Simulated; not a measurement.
An input:

```yaml
crystal:
  lattice:
    - [-1.6681256864, 1.3717532975, 1.2230249157]
    - [1.3717532975, -1.6681256864, 1.2230249157]
    - [3.0980457842, 3.0980457842, -1.7658314889]
  atoms:
    - { symbol: Co, position: [0.9584415308, 0.0415584692, 0.0], spin: 1.724 }
    - { symbol: Co, position: [0.7915584692, 0.2084415308, 0.5], spin: 1.724 }
hamiltonian:
  xc: rpbe
  pseudopotentials:
    kind: paw
    paw:
      Co: "pseudopotentials/Co.paw"
basis:
  ecutwfc: 420
  fft_grid_basis: typed
kpoints:
  mp_grid: { grid: [18, 18, 9], shift: [0, 0, 0] }
magnetization:
  spin_polarized: true
scf:
  occupations: { method: fermi_dirac, width: 0.05 }
  lower_state_search: "off"
output:
  stress: true
  write_density: true
  write_potential: true
  elf: true
  volumetric_format: npy
```

Terminal output

```
Engine: dft, aarch64-unknown-linux-gnu
Pseudopotentials: kind: paw
Pseudopotential: Co, paw, valence charge 17, recommended cutoff 420 eV (normal) 
Functional definition: RPBE
  parameter kappa = 0.804
  parameter beta = 0.06672455060314922
  exchange = rpbe_x(kappa = kappa, mu = beta*pi^2/3)
  correlation = pbe_c(beta = beta)
Crystal: 2 atoms, lattice volume = 21.445 Å³
Basis set: ecut = 420 eV, 391 PW (Γ)
Bands: 23, of which v1, the nominal top of the filled ones, is band 17 counted from 1 (16 counted from 0)
Symmetry: 4 space group operations
Space group: C2/c (ITA 15), of the structure as read, at distance tolerance 2.8e-5 Å
Magnetic group: BNS 15.85 (UNI 92), of the structure as read, at distance tolerance 2.8e-5 Å
k-points: 775 of 2916
Non-local potential: Co, projectors of the file, l = 0: 3, l = 1: 2, l = 2: 3, l = 3: 1
PAW form: soft (Blöchl's): semilocal exchange-correlation on the pseudo side does not see the compensation charge
PAW frozen core: Co, regenerated for the run's functional, and the local potential with it (the file was generated under x = pbe(κ = 0.804, μ = 0.2195149727645171), c = pbe(β = 0.06672455060314922))
PAW one-centre angular grid: Co, 590 points (default); XC on 64 Gauss nodes
Initial density: superposition of atomic densities (chi_scale 0.1, normalization cell)
Starting moments: Σ|m| = 3.448 μB on 2 of 2 sites
Initial wavefunctions: pseudopotential atomic-orbital guess
Functional: x = rpbe, c = pbe(β = 0.06672455060314922)
iter 1 solved again at ethr=5.92e-4 eV; its pass at ethr=3.10e-3 eV (dr2=2.01e-1 eV) is discarded
SCF iter   1: F=—  HF=-10261.917772 eV  |F-HF|=—  |Δ(HF+E_count)|=         —  Δρ=5.16e-2 (↑1.62e-2 ↓5.16e-2)  dr2=2.01e-1  dr2_m=2.00e-1  M=3.169 μB ∫|m|=3.242 μB  β_m=1.00  ethr=5.92e-4  ⟨swp⟩=1.0  Hψ=181876  notcnv=0
SCF iter   2: F=—  HF=-10261.950509 eV  |F-HF|=—  |Δ(HF+E_count)|=   3.27e-2  Δρ=1.91e-2 (↑4.64e-3 ↓1.91e-2)  dr2=3.89e-2  dr2_m=2.32e-2  M=3.148 μB ∫|m|=3.386 μB  β_m=1.00  ethr=5.92e-4  ⟨swp⟩=2.3  Hψ=58971  notcnv=0
SCF iter   3: F=—  HF=-10261.966881 eV  |F-HF|=—  |Δ(HF+E_count)|=   1.64e-2  Δρ=5.63e-3 (↑4.03e-3 ↓5.63e-3)  dr2=3.55e-3  dr2_m=3.45e-3  M=3.153 μB ∫|m|=3.448 μB  β_m=1.00  ethr=1.14e-4  ⟨swp⟩=2.5  Hψ=59200  notcnv=0  defer=24
SCF iter   4: F=—  HF=-10262.004378 eV  |F-HF|=—  |Δ(HF+E_count)|=   3.75e-2  Δρ=3.42e-3 (↑3.42e-3 ↓6.48e-4)  dr2=1.01e-3  dr2_m=6.75e-4  M=3.161 μB ∫|m|=3.478 μB  β_m=1.00  ethr=1.04e-5  ⟨swp⟩=2.0  Hψ=70832  notcnv=0  defer=24
SCF iter   5: F=—  HF=-10262.030812 eV  |F-HF|=—  |Δ(HF+E_count)|=   2.64e-2  Δρ=2.58e-3 (↑2.58e-3 ↓4.22e-4)  dr2=6.18e-4  dr2_m=3.93e-4  M=3.169 μB ∫|m|=3.498 μB  β_m=1.00  ethr=2.96e-6  ⟨swp⟩=2.2  Hψ=55761  notcnv=0  defer=24
SCF iter   6: F=—  HF=-10262.045437 eV  |F-HF|=—  |Δ(HF+E_count)|=   1.46e-2  Δρ=1.81e-3 (↑1.81e-3 ↓3.61e-4)  dr2=2.77e-4  dr2_m=2.16e-4  M=3.175 μB ∫|m|=3.513 μB  β_m=0.30  ethr=1.82e-6  ⟨swp⟩=2.2  Hψ=55603  notcnv=0  defer=24
Mixer restart at iter 6: flushing history
spin-set hold released at iteration 6 (site moments contracting): the magnetisation degrees of freedom join the quasi-Newton model from the next iteration; the mixer history was flushed
SCF iter   7: F=—  HF=-10262.054455 eV  |F-HF|=—  |Δ(HF+E_count)|=   9.02e-3  Δρ=1.65e-3 (↑1.65e-3 ↓1.06e-3)  dr2=4.39e-5  dr2_m=3.60e-4  M=3.179 μB ∫|m|=3.523 μB  β_m=0.65  ethr=8.15e-7  ⟨swp⟩=2.0  Hψ=50998  notcnv=0  defer=24
SCF iter   8: F=—  HF=-10262.064235 eV  |F-HF|=—  |Δ(HF+E_count)|=   9.78e-3  Δρ=2.69e-3 (↑2.69e-3 ↓5.98e-4)  dr2=1.17e-3  dr2_m=2.31e-4  M=3.192 μB ∫|m|=3.552 μB  β_m=0.61  ethr=1.29e-7  ⟨swp⟩=3.0  Hψ=72071  notcnv=0  defer=24
SCF iter   9: F=—  HF=-10262.064080 eV  |F-HF|=—  |Δ(HF+E_count)|=   1.55e-4  Δρ=1.84e-3 (↑2.48e-4 ↓1.84e-3)  dr2=4.66e-4  dr2_m=1.40e-4  M=3.194 μB ∫|m|=3.556 μB  β_m=0.61  ethr=1.29e-7  ⟨swp⟩=2.9  Hψ=73735  notcnv=0  defer=24
SCF iter  10: F=—  HF=-10262.064039 eV  |F-HF|=—  |Δ(HF+E_count)|=   4.13e-5  Δρ=8.06e-4 (↑8.61e-5 ↓8.06e-4)  dr2=8.30e-5  dr2_m=2.91e-5  M=3.194 μB ∫|m|=3.558 μB  β_m=0.81  ethr=1.29e-7  ⟨swp⟩=2.3  Hψ=60881  notcnv=0  defer=24
SCF iter  11: F=—  HF=-10262.064031 eV  |F-HF|=—  |Δ(HF+E_count)|=   7.53e-6  Δρ=1.71e-4 (↑2.08e-5 ↓1.71e-4)  dr2=3.82e-6  dr2_m=1.28e-6  M=3.194 μB ∫|m|=3.560 μB  β_m=0.71  ethr=1.29e-7  ⟨swp⟩=2.0  Hψ=48768  notcnv=0  defer=24
iter 12 met the thresholds in force, and the SCF goes on: an eigenvalue changes by 0.77 meV, over its tolerance of 0.50 meV (output.eigenvalues, Limitations)
SCF iter  12: F=-10262.064031 eV  HF=-10262.064031 eV  |F-HF|=2.64e-8  |Δ(HF+E_count)|=   3.02e-7  Δρ=1.74e-5 (↑2.58e-6 ↓1.74e-5)  dr2=3.46e-8  dr2_m=1.79e-8  M=3.194 μB ∫|m|=3.560 μB  β_m=0.78  ethr=2.94e-10  ⟨swp⟩=6.6  Hψ=217834  notcnv=0
SCF iter  13: F=-10262.064031 eV  HF=-10262.064031 eV  |F-HF|=1.11e-10  |Δ(HF+E_count)|=  6.51e-10  Δρ=1.32e-6 (↑5.26e-7 ↓1.32e-6)  dr2=2.48e-10  dr2_m=1.10e-10  M=3.194 μB ∫|m|=3.560 μB  ethr=1.02e-10  ⟨swp⟩=5.0  Hψ=182777  notcnv=0
the search or the solves at the SCF's close seem to have found levels that the self-consistency loop had missed (the run counts 1). By its estimate they hold under 1e-12 electrons; where the run keeps them, the occupations were computed again with them
SCF 1 converged in 13 iterations: F = -10262.064031 eV  dr2 = 2.48e-10
SCF converged after 13 iterations
an eigenvalue changed by more than its tolerance at an iteration that met the thresholds in force, so the SCF went on 1 time: the last check found none over its tolerance
Magnetization: 3.1944 μB (18.5972 up, 15.4028 down)
Absolute magnetization: 3.5619 μB (∫|ρ↑−ρ↓|, with the PAW one-centre terms)
Spin contamination: 0.0624 ħ² per cell (⟨S²⟩ above its minimum at these occupations)
Per-site moments (μB) at R_I (Å): [(1.6810018393782642, 1.0180664774520847), (1.6810018393782635, 1.0180664774520847)]
Free energy (F): -10262.064031 eV
Harris-Foulkes:  -10262.064031 eV  (|F-HF|=1.11e-10)
Internal energy: -10262.050883 eV  (E = F + TS)
E sigma→0 (E₀):  -10262.057457 eV
Entropy (-TS):   -0.013147 eV (-6.574 meV/atom)
Fermi energy:    19.112301 eV
--- Per-component energies (eV) ---
  E_band       = -476.397444
  E_kinetic    = 907.828955
  E_local      = -5630.595210  (includes V_loc(G=0)·N_el)
  E_nonlocal   = 906.799469
  E_hartree    = 2363.369144
  E_xc         = -318.695799
  E_vxc        = -410.656943  (∫ρ·V_xc dr)
  E_paw        = -3040.207728  (= ΣΔE_a)
  E_vpaw       = -976.513705  (= ΣTr[D̂ρ^β])
  E_aug_tail   = 0.000169  (compensation charges beyond the density's cutoff)
  E_ewald      = -5450.457244
  E_core_change = -0.092639  (= ΣΔE_core)
  E_smearing   = -0.013147  (= −TS)
  E_closure    = 0.000000  (closes the sum)
  Σ components = -10262.064031   (vs F -10262.064031, Δ=0.00e0)
--- Stress (GPa, compression-positive) ---
        8.443377      -0.066508      -0.039006
       -0.066508       8.443377      -0.039006
       -0.039006      -0.039006       8.484809
  P = ⅓ Tr σ = 8.4572 GPa (84.572 kbar)
--- Band table (eV; the first three rows and the last of 1550) ---
  k-point 0 ↑: bands = ["-77.1361", "-77.0768", "-40.4675", "-40.1756", "-40.1752", "-40.1270", "-40.1264", "-40.1259", "10.0298", "13.8586", "16.4332", "16.4598", "16.4617", "16.7791", "16.7793", "17.1356", "17.1381", "18.2557", "18.2590", "18.9102", "25.4901", "40.9712", "43.5749"]
  k-point 1 ↑: bands = ["-77.1343", "-77.0786", "-40.4574", "-40.1741", "-40.1737", "-40.1372", "-40.1280", "-40.1274", "10.1555", "13.8333", "16.4002", "16.4251", "16.4269", "16.7444", "16.7445", "17.2154", "17.2178", "18.2494", "18.2524", "18.4172", "26.2280", "40.9235", "43.3243"]
  k-point 2 ↑: bands = ["-77.1292", "-77.0838", "-40.4282", "-40.1699", "-40.1694", "-40.1672", "-40.1323", "-40.1316", "10.5259", "13.7113", "16.3107", "16.3668", "16.3682", "16.6541", "16.6541", "17.4031", "17.4053", "17.4273", "18.2207", "18.2228", "27.9923", "40.4053", "41.5585"]
  k-point 774 ↓: bands = ["-75.0010", "-74.9975", "-38.4378", "-38.4257", "-38.1885", "-38.1880", "-38.1730", "-38.1698", "14.9385", "15.1072", "16.5845", "16.7146", "18.8602", "18.9725", "19.2761", "19.6416", "20.4307", "20.4540", "20.8779", "21.6910", "27.3597", "27.3856", "36.9874"]
```

The RPBE equation of state behind this (2 atoms in its input) took 50 s of wall time on 2 threads (processor not recorded). The program was a development build.
